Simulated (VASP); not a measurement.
Wanted: the native input for a VASP 6.6.1 run.

- Task: electrostatic potential
- Functional: LDA
- Potentials or basis: VASP PAW LDA potentials, release 64 (In_d, Sb)
- Cutoff: 520 eV
- k mesh: 7 × 5 × 7
- Occupations: gaussian, width 0.02 eV
- Spin: no spin polarisation
- Further INCAR settings: ALGO = Fast; EDIFF = 1e-06

The structure of InSb lies in POSCAR:

```
InSb                                    
1.0
    4.6660026785      0.0000000000      0.0000000000
    0.0000000000      6.5987242700      0.0000000000
    0.0000000000      0.0000000000      4.4983703310
  In              Sb            
     2     2
Direct
     0.0000000000000000    0.9970609452099282    0.0000000000000000
     0.5000000000000000    0.4970609452099281    0.5000000000000000
     0.0000000000000000    0.2529390547900719    0.5000000000000000
     0.5000000000000000    0.7529390547900718    1.0000000000000000
```

The cell was built by a generator and isn't the measured one.

The input as run:

INCAR

```
PREC = Accurate ; ENCUT = 520
EDIFF = 1E-6 ; ISMEAR = 0
SIGMA = 0.02 ; LREAL = F
LASPH = T ; NELM = 80
ALGO = Fast ; ISIF = 2
LWAVE = F ; LCHARG = T
LVHAR = T
```

KPOINTS

```
regular mesh
0
Gamma
  7 5 7
```

Potentials or basis: VASP PAW LDA potentials, release 64 (In_d, Sb).

Command:

```console
$ cat potpaw_LDA.64/In_d/POTCAR potpaw_LDA.64/Sb/POTCAR > POTCAR
$ mpirun -np 1 vasp_std > vasp.out
```

Results of the run:

```
Pressure               : -1.3 GPa
Band gap on the k mesh : 0.08 eV
```

Caveat: spin-orbit coupling is left out, which moves the levels of the heavy elements; an odd mesh through Γ misses points on the zone boundary, where band edges often lie.

Run time: 52 s on 1 thread of Intel(R) Xeon(R) 6975P-C (Granite Rapids) (shared host), peak memory 0.28 GiB.
